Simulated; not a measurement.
# Equation of state of hafnium, hcp

Level of theory: DFT, BLYP, plane waves (420 eV) with PAW, scalar-relativistic. (PAW data from PBE, frozen cores regenerated.)

The cell is scaled uniformly from the relaxed one, with fractional coordinates and shape fixed. Energies are extrapolated to zero smearing, pressures are those at the given smearing. Magnetic state: spin not included.

```json
{"V (Å³/atom)": "20.363", "E − E₀ (meV/atom)": "126.1", "P (GPa)": "16.26"}
{"V (Å³/atom)": "21.289", "E − E₀ (meV/atom)": "51.8", "P (GPa)": "9.79"}
{"V (Å³/atom)": "22.214", "E − E₀ (meV/atom)": "11.7", "P (GPa)": "4.42"}
{"V (Å³/atom)": "23.140", "E − E₀ (meV/atom)": "0.0", "P (GPa)": "-0.04"}
{"V (Å³/atom)": "24.065", "E − E₀ (meV/atom)": "11.9", "P (GPa)": "-3.75"}
{"V (Å³/atom)": "24.991", "E − E₀ (meV/atom)": "43.4", "P (GPa)": "-6.84"}
{"V (Å³/atom)": "25.917", "E − E₀ (meV/atom)": "91.3", "P (GPa)": "-9.40"}
```

(1) Fit a third-order Birch-Murnaghan equation.

Results:

(1) V₀ = 23.11 Å³/atom, B₀ = 102 GPa, B₀′ = 3.6.

Cost: 7 timed runs behind this (BLYP equation of state; inputs of 2 atoms) took 3.1 to 5.2 s of wall time each (median 3.3 s), on 4 threads (processor not recorded). The program was a development build.
